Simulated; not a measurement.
Mo3WSe8: relaxed-ion elastic tensor

The calculation used DFT PBE, scalar-relativistic, plane waves, PAW. Plane waves to 420 eV; Γ-centred k mesh 12×12×1; fixed occupations. No spin polarisation.

Relaxed structure:
```
Mo W Se
1.0
     3.32063    0.00000    0.00000
    -1.66031    2.87575    0.00000
     0.00000    0.00000   30.33355
Mo W Se
3 1 8
Direct
  0.66667 0.33333 0.00000
  0.33333 0.66667 0.75046
  0.33333 0.66667 0.24954
  0.66667 0.33333 0.50000
  0.33333 0.66667 0.05502
  0.33333 0.66667 0.55533
  0.66667 0.33333 0.80547
  0.66667 0.33333 0.30456
  0.33333 0.66667 0.94498
  0.33333 0.66667 0.44467
  0.66667 0.33333 0.69544
  0.66667 0.33333 0.19453
```

It was reached by relaxing an invented guess, and it needn't be the stable form of this composition. Spin–orbit coupling is left out, which matters for heavy elements. No dispersion correction is applied, so modes and constants that involve weak contacts between layers, chains or molecules come out too soft.

Task: Give the relaxed-ion elastic constants (GPa, Voigt order xx yy zz yz xz xy, on the Cartesian axes of the cell above).

Result:
```
147.4  32.4   0.7   0.0   0.0   0.0
 32.4 147.4   0.7   0.0   0.0   0.0
  0.7   0.7   1.8   0.0   0.0   0.0
  0.0   0.0   0.0   0.7   0.0   0.0
  0.0   0.0   0.0   0.0   0.7   0.0
  0.0   0.0   0.0   0.0   0.0  57.5
```

Task: Is the crystal stable against homogeneous strain?

Result: Yes: the least eigenvalue of the tensor is 0.7 GPa.

Task: And the moduli of a polycrystal (Hill averages)?

Result: B = 21 GPa, G = 15 GPa, E = 37 GPa, ν = 0.21.

The PBE elastic-constant run behind this (12 atoms in its input) took 25 min of wall time on 4 threads of Arm Neoverse V2, with a peak memory of 1.8 GiB. The command was `dft run input.yaml --threads 4 --pin off --max-ram 8192MiB --backend cpu --events-out ev --progress --plain --runs-dir out`. The host was shared with other jobs. The program was a development build.
